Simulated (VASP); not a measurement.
# WS2 (Tungstenite): interstitial Li from one void to a neighbouring one

Aim: the barrier for one hop in WS2 (Tungstenite): interstitial Li from one void to a neighbouring one. The start is a cell from a database of measured crystal structures.

Program: VASP 6.6.1. Level of theory: PBE, no spin polarisation; plane waves and PAW (W, S), in the first sound run; inputs show where later runs differ. Results are calculated unless marked as measured.

The database entry behind the starting cell differs from later determinations by our own check (an axis about 1.4 % long against later determinations), so it need not match the best structure at ambient conditions.

## (1) The host crystal

The structure is hexagonal, space group P6_3/mmc (No. 194). The conventional cell has a = 3.180 Å, b = 3.180 Å, c = 12.500 Å, α = 90.00°, β = 90.00°, γ = 120.00°. W has 6 S at 2.41 Å nearest. Nearest to S lie 3 W at 2.41 Å. Farther neighbours and most contacts between anions are not listed.

As a file:

```
W S
1.0
     3.18000    0.00000    0.00000
    -1.59000    2.75396    0.00000
     0.00000    0.00000   12.50000
W S
2 4
Cartesian
  1.5900 0.9180 9.3750
  0.0000 1.8360 3.1250
  1.5900 0.9180 4.6875
  0.0000 1.8360 10.9375
  1.5900 0.9180 1.5625
  0.0000 1.8360 7.8125
```

## (2) Relax the host

The later steps need the crystal at this functional's own lattice; a raised cutoff keeps the stress reliable while the cell changes.

INCAR reads:

```
SYSTEM = WS2
PREC = Accurate
ENCUT = 350
EDIFF = 1E-06
NELM = 120
ISMEAR = 0
SIGMA = 0.1
LREAL = .FALSE.
ALGO = Normal
GGA = PE
NBANDS = 24
LASPH = .TRUE.
LORBIT = 11
LWAVE = .FALSE.
LCHARG = .FALSE.
KPAR = 5
IBRION = 2
NSW = 40
ISIF = 3
EDIFFG = -0.02
POTIM = 0.4
```

POSCAR reads:

```
WS2
1.0
    3.1800000000      0.0000000000      0.0000000000
   -1.5900000000      2.7539607840      0.0000000000
    0.0000000000      0.0000000000     12.5000000000
W S
2 4
Direct
    0.6666666667      0.3333333333      0.7500000000
    0.3333333333      0.6666666667      0.2500000000
    0.6666666667      0.3333333333      0.3750000000
    0.3333333333      0.6666666667      0.8750000000
    0.6666666667      0.3333333333      0.1250000000
    0.3333333333      0.6666666667      0.6250000000
```

KPOINTS reads:

```
Automatic mesh
0
Gamma
7 7 2
0 0 0
```

PAW data sets: W and S (PBE family, release 64).

Started as:

```bash
mpirun -np 5 vasp_std
```

What it wrote:

```text
[banner, memory and clock lines left out]
running    5 mpi-ranks, on    1 nodes
 distrk:  each k-point on    1 cores,    5 groups
 distr:  one band on    1 cores,    1 groups

 POSCAR found type information on POSCAR W S
 POSCAR found :  2 types and       6 ions
|                                                                             |
|           W    W    AA    RRRRR   N    N  II  N    N   GGGG   !!!           |
|           W    W   A  A   R    R  NN   N  II  NN   N  G    G  !!!           |
|           W    W  A    A  R    R  N N  N  II  N N  N  G       !!!           |
|           W WW W  AAAAAA  RRRRR   N  N N  II  N  N N  G  GGG   !            |
|           WW  WW  A    A  R   R   N   NN  II  N   NN  G    G                |
|           W    W  A    A  R    R  N    N  II  N    N   GGGG   !!!           |
|                                                                             |
|     For optimal performance we recommend to set                             |
|       NCORE = 2 up to number-of-cores-per-socket                            |
|     NCORE specifies how many cores store one orbital (NPAR=cpu/NCORE).      |
|     This setting can greatly improve the performance of VASP for DFT.       |
|     The default, NCORE=1 might be grossly inefficient on modern             |
|     multi-core architectures or massively parallel machines. Do your        |
|     Unfortunately you need to use the default for GW and RPA                |
|     calculations (for HF NCORE is supported but not extensively tested      |
|     yet).                                                                   |
|                                                                             |

 LDA part: xc-table for (Slater+PW92), standard interpolation
 POSCAR, INCAR and KPOINTS ok, starting setup
 FFT: planning ... GRIDC
 FFT: planning ... GRID_SOFT
 FFT: planning ... GRID
 WAVECAR not read
 entering main loop
       N       E                     dE             d eps       ncg     rms          rms(c)
DAV:   1     0.140264946198E+03    0.14026E+03   -0.12986E+04   768   0.966E+02
DAV:   2    -0.395998845091E+02   -0.17986E+03   -0.17390E+03  1064   0.235E+02
DAV:   3    -0.500600074408E+02   -0.10460E+02   -0.10396E+02  1024   0.587E+01
DAV:   4    -0.502663786109E+02   -0.20637E+00   -0.20592E+00  1048   0.901E+00
DAV:   5    -0.502707156636E+02   -0.43371E-02   -0.43355E-02  1032   0.116E+00    0.398E+01
DAV:   6    -0.477881175054E+02    0.24826E+01   -0.11745E+01  1120   0.166E+01    0.181E+01
DAV:   7    -0.475014854309E+02    0.28663E+00   -0.34165E+00  1032   0.105E+01    0.919E+00
DAV:   8    -0.473781153805E+02    0.12337E+00   -0.44017E-01  1072   0.414E+00    0.132E+00
DAV:   9    -0.473732897484E+02    0.48256E-02   -0.62471E-02  1048   0.136E+00    0.529E-01
DAV:  10    -0.473720322004E+02    0.12575E-02   -0.14112E-02  1104   0.673E-01    0.369E-01
DAV:  11    -0.473720564767E+02   -0.24276E-04   -0.17321E-03  1048   0.249E-01    0.126E-01
DAV:  12    -0.473720771931E+02   -0.20716E-04   -0.43345E-04  1080   0.129E-01    0.479E-02
DAV:  13    -0.473720845873E+02   -0.73941E-05   -0.34376E-05  1040   0.328E-02    0.158E-02
DAV:  14    -0.473720846089E+02   -0.21599E-07   -0.17036E-06   800   0.772E-03
   1 F= -.47372085E+02 E0= -.47372085E+02  d E =-.473721E+02
 curvature:   0.00 expect dE= 0.000E+00 dE for cont linesearch  0.000E+00
 trial: gam= 0.00000 g(F)=  0.756E-03 g(S)=  0.265E-01 ort = 0.000E+00 (trialstep = 0.100E+01)
 search vector abs. value=  0.273E-01
 bond charge predicted
       N       E                     dE             d eps       ncg     rms          rms(c)
DAV:   1    -0.474076537369E+02   -0.35569E-01   -0.12451E+00   792   0.606E+00    0.205E+00
DAV:   2    -0.473788126210E+02    0.28841E-01   -0.52929E-02   840   0.125E+00    0.121E+00
DAV:   3    -0.473698114910E+02    0.90011E-02   -0.33579E-02   912   0.792E-01    0.345E-01
DAV:   4    -0.473697283653E+02    0.83126E-04   -0.89997E-04  1064   0.195E-01    0.277E-01
DAV:   5    -0.473697134478E+02    0.14917E-04   -0.45228E-04   912   0.109E-01    0.146E-01
DAV:   6    -0.473696656233E+02    0.47825E-04   -0.27432E-04   968   0.923E-02    0.554E-02
DAV:   7    -0.473696657276E+02   -0.10431E-06   -0.12011E-05  1024   0.226E-02    0.414E-02
DAV:   8    -0.473696644056E+02    0.13220E-05   -0.31655E-06   704   0.882E-03    0.338E-02
DAV:   9    -0.473696635115E+02    0.89408E-06   -0.60734E-06   944   0.124E-02
   2 F= -.47369664E+02 E0= -.47369664E+02  d E =0.242110E-02
[... from here on, the cycles between the ionic steps are left out ...]
   3 F= -.47378220E+02 E0= -.47378220E+02  d E =-.613533E-02
   4 F= -.47383054E+02 E0= -.47383054E+02  d E =-.483448E-02
   5 F= -.47392422E+02 E0= -.47392422E+02  d E =-.142023E-01
   6 F= -.47389524E+02 E0= -.47389524E+02  d E =-.113037E-01
   7 F= -.47394838E+02 E0= -.47394838E+02  d E =-.166184E-01
   8 F= -.47397490E+02 E0= -.47397490E+02  d E =-.265153E-02
   9 F= -.47404349E+02 E0= -.47404349E+02  d E =-.951060E-02
  10 F= -.47413561E+02 E0= -.47413561E+02  d E =-.187231E-01
  11 F= -.47416120E+02 E0= -.47416120E+02  d E =-.212820E-01
  12 F= -.47417634E+02 E0= -.47417634E+02  d E =-.227957E-01
  13 F= -.47419757E+02 E0= -.47419757E+02  d E =-.212324E-02
  14 F= -.47420375E+02 E0= -.47420375E+02  d E =-.274115E-02
  15 F= -.47420685E+02 E0= -.47420685E+02  d E =-.309353E-03
  16 F= -.47420832E+02 E0= -.47420832E+02  d E =-.456735E-03
  17 F= -.47420845E+02 E0= -.47420845E+02  d E =-.129607E-04
 trial-energy change:   -0.000013  1 .order   -0.000025   -0.000250    0.000199
 step:   0.4347(harm=  0.4698)  dis= 0.00035  next Energy=   -47.420895 (dE=-0.627E-04)
 bond charge predicted
       N       E                     dE             d eps       ncg     rms          rms(c)
DAV:   1    -0.474210363940E+02   -0.19070E-03   -0.61442E-03   816   0.390E-01    0.105E-01
DAV:   2    -0.474209278039E+02    0.10859E-03   -0.26161E-04   800   0.993E-02    0.541E-02
DAV:   3    -0.474208978672E+02    0.29937E-04   -0.60034E-05   872   0.342E-02    0.251E-02
DAV:   4    -0.474208930799E+02    0.47873E-05   -0.20923E-05   880   0.196E-02    0.104E-02
DAV:   5    -0.474208943197E+02   -0.12398E-05   -0.11306E-06   440   0.627E-03    0.402E-03
DAV:   6    -0.474208947947E+02   -0.47500E-06   -0.38712E-07   408   0.435E-03
  18 F= -.47420895E+02 E0= -.47420895E+02  d E =-.628891E-04
 curvature:  -0.52 expect dE=-0.353E-04 dE for cont linesearch -0.121E-09
 trial: gam= 0.16438 g(F)=  0.358E-04 g(S)=  0.322E-04 ort = 0.392E-06 (trialstep = 0.762E+00)
 search vector abs. value=  0.860E-04
 reached required accuracy - stopping structural energy minimisation
```

Run time: 1.7 min. Hardware: 5 MPI ranks of Intel Xeon Platinum 8259CL at 2.50GHz (Skylake/Cascade Lake), shared host; peak memory 1 GiB.

Lines that name or quote the potential files are left out of all logs, and their timing lines are given in words.

From OUTCAR (step 2):

```text
ion  position               nearest neighbor table
   1  0.667  0.333  0.750-   4 2.41   6 2.41   4 2.41   6 2.41   4 2.41   6 2.41
   2  0.333  0.667  0.250-   3 2.41   5 2.41   3 2.41   5 2.41   3 2.41   5 2.41
   3  0.667  0.333  0.375-   2 2.41   2 2.41   2 2.41
   4  0.333  0.667  0.875-   1 2.41   1 2.41   1 2.41
   5  0.667  0.333  0.125-   2 2.41   2 2.41   2 2.41
   6  0.333  0.667  0.625-   1 2.41   1 2.41   1 2.41

  LATTYP: Found a hexagonal cell.
 ALAT       =     3.1800000000
 C/A-ratio  =     3.9308176101

 Subroutine GETGRP returns: Found 24 space group operations
 (whereof 12 operations were pure point group operations)

The static configuration has the point symmetry D_3d.
 The point group associated with its full space group is D_6h.

 Found     16 irreducible k-points:

   k-points           NKPTS =     16   k-points in BZ     NKDIM =     16   number of bands    NBANDS=     24

   dimension x,y,z NGX =    20 NGY =   20 NGZ =   80
   dimension x,y,z NGXF=    40 NGYF=   40 NGZF=  160

   ENCUT  =  350.0 eV  25.72 Ry    5.07 a.u.   4.85  4.85 19.07*2*pi/ulx,y,z

   NELECT =      36.0000    total number of electrons

 k-points in reciprocal lattice and weights: Automatic mesh
   0.00000000  0.00000000  0.00000000       0.010
   0.14285714  0.00000000  0.00000000       0.061
   0.28571429  0.00000000  0.00000000       0.061
   0.42857143  0.00000000  0.00000000       0.061
   0.14285714  0.14285714  0.00000000       0.061
   0.28571429  0.14285714  0.00000000       0.122
   0.42857143  0.14285714  0.00000000       0.061
   0.28571429  0.28571429  0.00000000       0.061
   0.00000000  0.00000000  0.50000000       0.010
[...]
0.42857143  0.14285714  0.50000000       0.061
   0.28571429  0.28571429  0.50000000       0.061

 average (electrostatic) potential at core
       1 -41.1222       2 -41.1222       3 -86.8366       4 -86.8366       5 -86.8366
       6 -86.8366

 E-fermi :   5.4253

 k-point     1 :       0.0000    0.0000    0.0000
  band No.  band energies     occupation
    ...
     14       3.0290      2.00000
     15       3.0290      2.00000
     16       3.1801      2.00000
     17       4.2192      2.00000
     18       4.9721      2.00000
     19       7.5151      0.00000
     20       7.5151      0.00000
     21       7.5194      0.00000
     22       7.5194      0.00000
     23       7.6348      0.00000
    ...

 k-point     2 :       0.1429    0.0000    0.0000
  band No.  band energies     occupation
    ...
     14       2.5637      2.00000
     15       3.0507      2.00000
     16       3.5750      2.00000
     17       4.1479      2.00000
     18       4.5381      2.00000
     19       6.9281      0.00000
     20       7.3398      0.00000
     21       7.3444      0.00000
     22       7.3678      0.00000
     23       7.4365      0.00000
    ...

 k-point     3 :       0.2857    0.0000    0.0000
  band No.  band energies     occupation
    ...
     14       2.8003      2.00000
     15       2.8261      2.00000
     16       3.0508      2.00000
     17       3.5146      2.00000
     18       3.6019      2.00000
     19       6.7465      0.00000
     20       7.1090      0.00000
     21       7.1725      0.00000
     22       7.3647      0.00000
     23       7.8186      0.00000
    ...

  Total        0.0388726      0.0388726     -0.0445652      0.0000000     -0.0000000      0.0000000
  in kB        0.5274284      0.5274284     -0.6046661      0.0000000     -0.0000000      0.0000000
  external PRESSURE =       0.1500635 kB  Pullay stress =       0.0000000 kB

  energy-cutoff  :      350.00
  volume of cell :      118.08
      direct lattice vectors                 reciprocal lattice vectors
     3.179894176 -0.000000000  0.000000000     0.314475874  0.181562730 -0.000000000
    -1.589947088  2.753869137 -0.000000000     0.000000000  0.363125461  0.000000000
     0.000000000 -0.000000000 13.484502610    -0.000000000  0.000000000  0.074159205

 POSITION                                       TOTAL-FORCE (eV/Angst)
 -----------------------------------------------------------------------------------
      1.58995      0.91796     10.11338        -0.000000      0.000000     -0.000000
     -0.00000      1.83591      3.37113         0.000000      0.000000     -0.000000
      1.58995      0.91796      4.94163         0.000000      0.000000     -0.015224
     -0.00000      1.83591     11.68388        -0.000000      0.000000     -0.015224
      1.58995      0.91796      1.80062        -0.000000     -0.000000      0.015224
     -0.00000      1.83591      8.54288         0.000000     -0.000000      0.015224
 -----------------------------------------------------------------------------------
    total drift:                               -0.000000      0.000000     -0.000000

  FREE ENERGIE OF THE ION-ELECTRON SYSTEM (eV)
  ---------------------------------------------------
  free  energy   TOTEN  =       -47.4208947947 eV

  energy  without entropy=      -47.4208947947  energy(sigma->0) =      -47.42089479

 reached required accuracy - stopping structural energy minimisation

 total charge
# of ion       s       p       d       tot
------------------------------------------
    1        0.562   0.703   4.258   5.523
    2        0.562   0.703   4.258   5.523
    3        1.359   2.357   0.000   3.717
    4        1.359   2.357   0.000   3.717
    5        1.359   2.357   0.000   3.717
    6        1.359   2.357   0.000   3.717
--------------------------------------------------
tot          6.560  10.836   8.516  25.912

[... 3 further parts left out ...]
```

CONTCAR:

```
WS2
   1.00000000000000
     3.1798941755672487   -0.0000000000000000    0.0000000000000000
    -1.5899470877836244    2.7538691373529289   -0.0000000000000000
     0.0000000000000000   -0.0000000000000000   13.4845026100927203
  W               S
     2     4
Direct
     0.6666666667000030    0.3333333332999970    0.7500000000000000
     0.3333333332999970    0.6666666667000030    0.2500000000000000
     0.6666666667000030    0.3333333332999970    0.3664671739163139
     0.3333333332999970    0.6666666667000030    0.8664671739163138
     0.6666666667000030    0.3333333332999970    0.1335328260836862
     0.3333333332999970    0.6666666667000030    0.6335328260836862
```

This run has no spin polarisation, although W can carry a moment. The gap is read on the k-mesh alone, so it is an upper bound where the band edges lie off the mesh. The data set W keeps the semicore shell frozen, which is cheaper and a little less accurate. The run keeps the 24 symmetry operations of its start, so it cannot find a distortion of lower symmetry.

Relaxation path:

```
step  energy less that of the first step (eV)  largest force (eV/Å)  pressure (GPa)  volume (Å³)
   1                                   0.0000                0.0700            1.46       109.47
   2                                   0.0024                0.4203           -1.95       111.58
   3                                  -0.0061                0.1584           -0.14       110.43
   4                                  -0.0110                0.1594            0.00       110.64
   5                                  -0.0203                0.1605            0.45       111.27
   6                                  -0.0174                0.1536            1.48       112.48
   7                                  -0.0228                0.1509            0.87       111.75
   8                                  -0.0254                0.1519            0.77       112.09
   9                                  -0.0323                0.1547            0.39       113.11
  10                                  -0.0415                0.1547           -0.26       115.16
  11                                  -0.0440                0.1390           -1.34       119.31
  12                                  -0.0455                0.1408           -0.90       117.59
  13                                  -0.0477                0.0957            0.41       117.92
  14                                  -0.0483                0.0207            0.01       117.82
  15                                  -0.0486                0.0146            0.07       117.87
  16                                  -0.0487                0.0071            0.17       117.94
  17                                  -0.0488                0.0364           -0.12       118.22
  18                                  -0.0488                0.0152            0.01       118.08
```

```
conventional cell, symmetrised  before   after  change
                         a (Å)   3.180   3.180  -0.0 %
                         b (Å)   3.180   3.180  -0.0 %
                         c (Å)  12.500  13.485  +7.9 %
              volume (Å³/atom)   18.24   19.68  +7.9 %
```

The atoms that moved most (Å, as changes of fractional coordinates times the final cell):

```
atom     dx     dy      dz  length
  S4  0.000  0.000  -0.115   0.115
  S6  0.000  0.000   0.115   0.115
  S5  0.000  0.000   0.115   0.115
  S3  0.000  0.000  -0.115   0.115
```

Final coordinates:

```xyz
6
Lattice="3.1799 0.0000 0.0000 -1.5899 2.7539 0.0000 0.0000 0.0000 13.4845" Properties=species:S:1:pos:R:3 pbc="T T T"
W     1.5899    0.9180   10.1134
W     0.0000    1.8359    3.3711
S     1.5899    0.9180    4.9416
S     0.0000    1.8359   11.6839
S     1.5899    0.9180    1.8006
S     0.0000    1.8359    8.5429
```

Numbers from this step:

- electronic cycles: 152
- electrons: 36
- free energy (TOTEN): -47.42 eV
- Fermi energy: 5.425 eV
- metallic: no
- gap on the k-mesh: 1.471 eV
- least direct gap on the k-mesh: 2.381 eV

The run ended after 18 ionic steps, 0.049 eV below its first step, once forces and stress met EDIFFG = -0.02.

An edge changed by 8 % against the database cell. Without a dispersion term, weakly bound directions of a crystal swell by this much or more.

[end of part 1 of 6]

[Lines on the potential files, build, host, timing and source positions are cut from VASP's logs without a mark.]

[Logs are printed without paths, hosts, clocks, repeated set-up lines and the standing remarks that a program may print on its own settings, such as how far it seeks lower states.]

[Hosts, paths, dates, database ids (printed as entryN), source tags and the programs' standing remarks are cut or masked in the printed files.]

[Runs that stopped without an error message from VASP are left out.]
